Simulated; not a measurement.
The calculation used DFT PBE, scalar-relativistic, plane waves, PAW. All cells share a 420 eV cutoff and Γ-centred k meshes spaced at most about 0.3 Å⁻¹ (about 0.25 or finer for metals, 2π included). No spin polarisation.

All energies are static (0 K, no zero-point motion).

Two forms of Sn₂HgBN₃ were relaxed alike.

1.

```xyz
7
Lattice="5.7079 0.0000 0.0000 -2.8539 4.9431 0.0000 0.0000 0.0000 7.8813" Properties=species:S:1:pos:R:3 pbc="T T T"
Sn    0.0000    3.2954    3.9406
Sn    2.8539    1.6477    3.9406
B     0.0000    0.0000    3.9406
Hg    0.0000    0.0000    0.0000
N     1.4695    0.0000    3.9406
N    -0.7347    1.2726    3.9406
N     2.1192    3.6706    3.9406
```

2.

```xyz
7
Lattice="3.3241 0.0000 0.0000 0.0000 3.3271 4.6058 0.0000 -3.3271 4.6058" Properties=species:S:1:pos:R:3 pbc="T T T"
Sn    1.6621    1.6287    6.2565
Sn    1.6621   -1.6287    6.2565
B     0.0000    0.0000    8.5945
Hg    0.0000    0.0000    3.6860
N     0.0000    0.0000    7.1066
N     0.0000   -2.0659    4.7759
N     0.0000    2.0659    4.7759
```

Question: Which is lower in energy, and by how much?

Answer: Cell 2 is lower, by 88 meV/atom. Cell 1 has space group P-62m (No. 189), 31.8 Å³/atom and no gap on its mesh; cell 2 has space group Amm2 (No. 38), 14.6 Å³/atom and no gap. The shortest distance is 1.47 Å (B–N) in cell 1 and 1.49 Å (B–N) in cell 2. Even the lower one lies +0.26 eV/atom against the reference forms of the elements (uncorrected), so neither is stable at this level. In cell 1, Sn is surrounded by 3 N at 2.15 Å; B is surrounded by 3 N at 1.47 Å, 6 Sn at 3.30 Å and 2 Hg at 3.94 Å; Hg is surrounded by 2 B at 3.94 Å and 6 N at 4.21 Å (long contacts); N is surrounded by 1 B at 1.47 Å, 2 Sn at 2.15 Å, 2 N at 2.55 Å, 2 Sn at 3.61 Å, 4 N at 3.73 Å and 2 Hg at 4.21 Å. In cell 2, around Sn lie 2 N at 2.27 Å and 2 N at 2.48 Å; B has 3 N at 1.49 Å; around Hg lie 2 N at 2.34 Å; around N on a site of symmetry mm2 lie 1 B at 1.49 Å and 4 Sn at 2.48 Å; 1 more site not described. Both come from invented guesses. The lowest form computed isn't among them: it has space group C2 (No. 5), 24.4 Å³/atom and lies 0.34 eV/atom below the best shown.

No dispersion correction is applied, so the spacing and binding between layers, chains or molecules are poorly described (P-62m), and this can change margins and order among such cells. Spin–orbit coupling, which can matter for Hg, is left out. Cells relaxed within their symmetry can be saddle points. Some structure types and database cells were kept out of the candidates from the start, so a known form may be missing.
